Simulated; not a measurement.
## Al: frozen-core PAW against all-electron methods

```yaml
crystal:
  lattice:
    - [2.72157, 0.00000, 0.00000]
    - [0.00000, 2.72157, 0.00000]
    - [0.00000, 0.00000, 2.72157]
  atoms:
    - { symbol: Al, position: [0.00000, 0.00000, 0.00000] }
```

The structure comes from a relaxation in the same program, started in the sc type, and has space group Pm-3m. Whether it is a known phase or the ground state wasn't checked.

Levels of theory: DFT, r2SCAN, PAW with the program's default frozen-core files, scalar-relativistic; DFT, r2SCAN, all-electron LAPW, scalar-relativistic.

For PAW: a Γ-centred 15×15×15 k mesh, Fermi–Dirac smearing of 0.05 eV, cutoff 500 eV, no spin polarisation; the PAW files were made with PBE, and the program remakes their frozen cores for this functional. LAPW targets a basis error of 0.5 meV/atom. The runs share mesh, smearing and spin set-up. Plane-wave (PAW) pressures include the program's estimate of the Pulay term.

Stress and pressure are positive in compression.

Levels count from the Fermi level.

```json
{"quantity": "pressure (GPa)", "PAW": "-0.88", "LAPW": "-0.85"}
{"quantity": "lowest empty level at R (eV)", "PAW": "3.121", "LAPW": "3.121"}
{"quantity": "highest filled level at M (eV)", "PAW": "-0.037", "LAPW": "-0.036"}
{"quantity": "lowest empty level at M (eV)", "PAW": "2.446", "LAPW": "2.454"}
```

Of two timed runs behind this, the shorter took 2.9 s of wall time and the longer 4.7 s, on one thread (processor not recorded). The program was a development build.
